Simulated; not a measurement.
# Ca2Sn: properties at the relaxed cell

An exercise on one series of results from a longer session: the logs are not shown, and one member is left open.

Program: an electronic-structure code. Level of theory: DFT PBE, scalar-relativistic, plane waves, PAW. These are calculated values, not measurements.

### Starting point

Symmetry: Pnma, No. 62, orthorhombic system. Conventional cell: a = 7.854 Å, b = 5.106 Å, c = 9.604 Å, α = 90.00°, β = 90.00°, γ = 90.00°. Ca (site symmetry m) has 4 Sn at 3.16 to 3.27 Å as nearest neighbours. Around Ca (site symmetry m) lie 5 Sn at 3.35 to 3.69 Å and 6 Ca at 3.74 to 3.84 Å. Around Sn (site symmetry m) lie 7 Ca at 3.16 to 3.40 Å.

As a file:

```
CELL_PARAMETERS angstrom
7.85380 0.00000 0.00000
0.00000 5.10571 0.00000
0.00000 0.00000 9.60440
ATOMIC_POSITIONS crystal
Ca 0.83912 0.75000 0.42974
Ca 0.16088 0.25000 0.57026
Ca 0.33912 0.75000 0.07026
Ca 0.66088 0.25000 0.92974
Ca 0.97804 0.75000 0.81270
Ca 0.02196 0.25000 0.18730
Ca 0.47804 0.75000 0.68730
Ca 0.52196 0.25000 0.31270
Sn 0.25226 0.75000 0.39159
Sn 0.74774 0.25000 0.60841
Sn 0.75226 0.75000 0.10841
Sn 0.24774 0.25000 0.89159
```

It goes back to an entry of the Materials Project.

It is the result of an earlier relaxation at this level (volume 32.09 Å³/atom; gap on the mesh: 0.09 eV).

Set-up of the first run:

The input, input.yaml:

```yaml
crystal:
  lattice:
    - [7.8537961384, 0.0, 0.0]
    - [0.0, 5.1057078271, 0.0]
    - [0.0, 0.0, 9.6043995844]
  atoms:
    - { symbol: Ca, position: [0.8391155856, 0.75, 0.4297395688] }
    - { symbol: Ca, position: [0.1608844144, 0.25, 0.5702604312] }
    - { symbol: Ca, position: [0.3391155856, 0.75, 0.0702604312] }
    - { symbol: Ca, position: [0.6608844144, 0.25, 0.9297395688] }
    - { symbol: Ca, position: [0.978035145, 0.75, 0.812698716] }
    - { symbol: Ca, position: [0.021964855, 0.25, 0.187301284] }
    - { symbol: Ca, position: [0.478035145, 0.75, 0.687301284] }
    - { symbol: Ca, position: [0.521964855, 0.25, 0.312698716] }
    - { symbol: Sn, position: [0.2522639753, 0.75, 0.3915866791] }
    - { symbol: Sn, position: [0.7477360247, 0.25, 0.6084133209] }
    - { symbol: Sn, position: [0.7522639753, 0.75, 0.1084133209] }
    - { symbol: Sn, position: [0.2477360247, 0.25, 0.8915866791] }
basis:
  ecutwfc: 420
kpoints:
  mp_grid: { grid: [6, 8, 4] }
hamiltonian:
  xc: pbesol
scf:
  occupations: { method: gaussian, width: 0.01 }
output:
  forces: true
  stress: true
  eigenvalues: true
relax:
  adjacent_minimum: "off"
  f_tol: 0.005
  max_steps: 50
  cell: { stress_tol: 0.05 }
```

Launch:

```console
dft run input.yaml --threads 8 --pin off --max-ram 22528MiB --backend cpu --events-out ev --progress --plain --runs-dir out
```

Steps of the session up to this table: The cell under PBEsol; The cell under PBE+D3(BJ); Relaxing with LDA.

One table of the session follows, with a row left open; its other results are not shown here.

| functional | a (Å) | b (Å) | c (Å) | volume (Å³/atom) |
| --- | --- | --- | --- | --- |
| PBE | 7.854 | 5.106 | 9.604 | 32.09 |
| PBEsol | ? | ? | ? | ? |
| PBE+D3(BJ) | 7.027 | 5.333 | 9.256 | 28.90 |
| LDA | 6.976 | 5.225 | 9.164 | 27.83 |

Q: Estimate the row for PBEsol from the others.

As computed: a (Å): 7.246; b (Å): 5.214; c (Å): 9.422; volume (Å³/atom): 29.67. In the column «a (Å)» it lies between PBE+D3(BJ) (7.027) and PBE (7.854).

The volumes rise in the order LDA, PBE+D3(BJ), PBEsol, PBE, over 15.3 %.

Wall time of the runs with 12 atoms in the input, where recorded: PBE cell relaxation, 3 min; PBE+D3(BJ) cell relaxation, 7.3 min; PBEsol cell relaxation, 7.6 min; LDA cell relaxation, 7.7 min. They ran on 8 threads of Arm Neoverse N1. Each time covers all that its run computed. The hosts were shared, so the times are rough. The program was a development build.
